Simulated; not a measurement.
Suppose SrTa2O5 takes space group P4/mmm (No. 123), with Sr on 1a; Ta on 2h; O on 1c and 4i. This trial cell of SrTa2O5 was written down by chemical analogy.

The calculation used DFT PBE, scalar-relativistic, plane waves, PAW. Cutoff 420 eV, Γ-centred mesh, Gaussian smearing, no spin polarisation.

Formation energies are uncorrected and refer to the elements' standard structures at the same level (O₂ as a molecule).

Q: Which cell and coordinates does it relax to?

A:

Space group P4/mmm (No. 123). a = 3.962 Å, b = 3.962 Å, c = 7.308 Å, α = 90.00°, β = 90.00°, γ = 90.00°
```csv
atom,site,symmetry,x,y,z
Sr,1a,4/mmm,0.0000,0.0000,0.0000
Ta,2h,4mm,0.5000,0.5000,0.7115
O,1c,4/mmm,0.5000,0.5000,0.0000
O,4i,2mm.,0.0000,0.5000,0.7256
```

Around Sr lie 12 O at 2.80–2.82 Å and 8 Ta at 3.51 Å; Ta is surrounded by 4 O at 1.98 Å, 1 O at 2.11 Å, 1 Ta at 3.09 Å and 4 Sr at 3.51 Å; O on a site of symmetry 4/mmm is surrounded by 2 Ta at 2.11 Å, 4 Sr at 2.80 Å and 8 O at 2.82 Å; around O on a site of symmetry 2mm lie 2 Ta at 1.98 Å, 6 O at 2.80–2.82 Å and 2 Sr at 2.82 Å. Another local minimum with the same sites may exist.

Q: And its energy and gap?

A: The formation energy is −2.61 eV/atom and the gap on the 8×8×4 mesh of the 8-atom cell is 0 eV (a metal).

The last run used Gaussian smearing of 0.10 eV. These runs have no spin–orbit coupling, which can matter for Ta. A structure relaxed within its symmetry needn't be a true minimum. Another cell of the same search, in Cmmm, lies 169 meV/atom lower, so this cell isn't the stable form at this level.

Wall-clock times with 8 atoms in the input, where recorded: PBE single point (2 runs), 22 to 23 s each; PBE cell relaxation (4 runs), 19 s to 2.9 min each. They ran on one thread of Arm Neoverse V1. Launch command: `dft run input.yaml --threads 1 --pin off --max-ram 2560MiB --backend cpu --events-out ev --progress --plain --runs-dir out`. This isn't a like-for-like benchmark. The hosts were shared with other jobs. The program was a development build.
